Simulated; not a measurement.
## La8Ga17: what a change of scf.mixing.preconditioner, hamiltonian.hubbard does

All numbers are calculated (PBE, no spin polarisation, no spin-orbit coupling; PAW set soft_2, 420 eV, k-mesh 3×3×3), not measured. These are the settings of the reference run.

Cell:

```
cell
1.0
    -4.3290   -7.4980    0.0000
    -4.3290    7.4980    0.0000
     0.0000    0.0000   -8.9319
La Ga
8 17
Direct
  0.5023 0.5001 0.4868
  0.5022 0.5001 0.9934
  0.4759 0.9869 0.4965
  0.4751 0.9866 0.9840
  0.0154 0.5265 0.4965
  0.0158 0.5272 0.9840
  0.0154 0.9870 0.4965
  0.0158 0.9866 0.9840
  0.3363 0.1683 0.2401
  0.3387 0.1731 0.7405
  0.3363 0.6661 0.2400
  0.3387 0.6636 0.7405
  0.8356 0.1668 0.3809
  0.8356 0.1668 0.7412
  0.8341 0.6660 0.2401
  0.8292 0.6636 0.7406
  0.1689 0.8335 0.2406
  0.1689 0.8335 0.7400
  0.1536 0.3258 0.2398
  0.1693 0.3337 0.7392
  0.6766 0.8487 0.2398
  0.6687 0.8330 0.7391
  0.6766 0.3258 0.2398
  0.6687 0.3337 0.7391
  0.8356 0.1668 0.0967
```

The reference run of this cell is solved again as a single point with these keys changed:

| key | reference run | changed run |
| --- | --- | --- |
| scf.mixing.preconditioner | not typed | kerker |
| hamiltonian.hubbard | not typed | {sites: [{species: La, l: f, u_eff: 8.0}], double_counting: fll} |

How far do the results move?



```
            quantity  reference run  changed run
largest force (eV/Å)           0.00         0.09
gap on the mesh (eV)           0.00         0.00
```

The Hamiltonian isn't the same, so energies aren't compared. It took 12 iterations.

Caveats: a single point, atoms not relaxed again; a change of U can also leave the f or d shell in another state.

Cost: 4 timed runs behind this (inputs of 3 to 25 atoms) took 1.4 s to 2.2 min of wall time each, on 8 threads of AMD EPYC 9R45 (Zen 5). Among them: PBE cell relaxation (3 atoms), 1.4 s; PBE single point (24 atoms), 2.1 s; PBE relaxation (25 atoms), 2.2 min. Launch command: `dft run input.yaml --threads 8 --pin off --max-ram 14336MiB --backend cpu --events-out ev --progress --plain --runs-dir out`. The times give a sense of scale, and aren't a controlled comparison. The hosts were shared with other jobs. The program was a development build.
